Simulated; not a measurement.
## GaAs (zincblende): gap against strain (uniaxial along [111], other directions held)

GaAs (zincblende), relaxed with r2SCAN, then strained (uniaxial along [111], other directions held; changes of length per length, axes as in the cell below) with the atoms relaxed again within the symmetry that is left. It is cubic, F-43m (No. 216); conventional cell a = 5.666 Å, 22.74 Å³ an atom. Around Ga lie 4 As at 2.45 Å; around As lie 4 Ga at 2.45 Å. The values are computed, spin-unpolarised, and not measurements.

```xyz
2
Lattice="0.0000 2.8331 2.8331 2.8331 0.0000 2.8331 2.8331 2.8331 0.0000" Properties=species:S:1:pos:R:3 pbc="T T T"
Ga    0.0000    0.0000    0.0000
As    1.4165    1.4165    1.4165
```

Gaps are the least over each mesh (PBE 8×8×8, r2SCAN 8×8×8, HSE06 6×6×6 when unstrained) and the special points, which keep their unstrained names; stress is the change from the unstrained cell, compression positive.

| strain (%) | gap, PBE (eV) | gap, r2SCAN (eV) | gap, HSE06 (eV) | edges, HSE06 | stress along the strain, r2SCAN (GPa) | energy rise, r2SCAN (meV/atom) |
| --- | --- | --- | --- | --- | --- | --- |
| -2.26 | 0.515 | 1.011 | 1.420 | Γ | +3.63 | 5.8 |
| -0.58 | 0.480 | 0.978 | 1.382 | Γ | +0.90 | 0.4 |
| -0.5 | 0.481 | 0.979 | 1.383 | Γ | +0.80 | 0.3 |
| 0.0 | 0.466 | 0.962 | 1.364 | Γ | 0.00 | 0.0 |

Q: Estimate the row for a strain of +1.11 %.

A:

| strain (%) | gap, PBE (eV) | gap, r2SCAN (eV) | gap, HSE06 (eV) | edges, HSE06 | stress along the strain, r2SCAN (GPa) | energy rise, r2SCAN (meV/atom) |
| --- | --- | --- | --- | --- | --- | --- |
| +1.11 | 0.355 | 0.843 | 1.239 | Γ | -1.66 | 1.3 |

Between zero and the nearest strains the slope of the HSE06 gap against strain is -0.039 eV per percent for negative and -0.113 for positive strain.

The runs are scalar-relativistic, without spin-orbit coupling.

The meshes of the hybrids are coarse, so their gaps aren't converged to the digits shown.

Wall times with 2 atoms in the input: PBE single point (5 runs), 1.1 to 3.7 s each on 2 to 4 threads; r2SCAN single point (5 runs), 2.2 to 7.6 s each on 2 to 4 threads; HSE06 single point (5 runs), 25 s to 1.9 min each on 2 to 4 threads, plus one NVIDIA H100 GPU for one of the runs. They ran on 2 to 4 threads of AMD EPYC 7R13 (Zen 3) or Intel Xeon at 2.5 GHz (Skylake/Cascade Lake), where recorded, plus one NVIDIA H100 GPU for one of the runs. The times give a sense of scale, and aren't a controlled comparison. Some hosts were shared, so the times are rough. The program was a development build.
